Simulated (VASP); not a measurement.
The system is TmS.

```
Tm S
1.0
     0.00000    2.89907    2.89907
     2.89907    0.00000    2.89907
     5.79815    5.79815    0.00000
Tm S
2 2
Direct
  0.50000 0.50000 0.25000
  0.50000 0.50000 0.75000
  0.00000 0.00000 0.00000
  0.00000 0.00000 0.50000
```

The cell comes from a database or a generator and needn't be the stable form of this composition.

Base run:

| Quantity | Value |
| --- | --- |
| Program | VASP 6.6.1 |
| Functional | r2SCAN |
| Potentials or basis | VASP PAW PBE potentials, release 64 (Tm, S) |
| Cutoff | 520 eV |
| k mesh | 6 × 6 × 6 |
| Occupations | fermi-dirac, width 0.05 eV |
| Spin | collinear spin, antiferromagnetic start |
| Starting moments | [2.0, -2.0, 0.0, 0.0] μB |

Its results: band gap on the k mesh none (metal or under the smearing width); pressure -7.4 GPa; net moment 0.00 μB per cell; site moments Tm +1.24, -1.24; S +0.00 μB.

Q: The run is repeated on the same cell with these changes: spin from collinear spin, antiferromagnetic start to collinear spin, ferromagnetic start; moments at the start from [2.0, -2.0, 0.0, 0.0] to [2.0, 2.0, 0.0, 0.0]. What comes out?

A: Band gap on the k mesh none (metal or under the smearing width); pressure -7.6 GPa; net moment 2.54 μB per cell; site moments Tm +1.25; S -0.00 μB.

Caveats: the magnetic or orbital state may not be the lowest; the PAW data sets were made with another functional, which shifts forces and pressure a little; spin-orbit coupling is left out, which moves the levels of the heavy elements; without U or exact exchange the f levels are misplaced, which can close gaps and shift moments and volumes.

Timing: of two timed runs behind this (r2SCAN single point; inputs of 4 atoms), the shorter took 34 min of wall time and the longer 36 min, on one MPI rank of Intel Xeon 6975P-C (Granite Rapids). Launch command: `mpirun -np 1 vasp_std > vasp.out`. The hosts were shared with other jobs, which can slow a run.
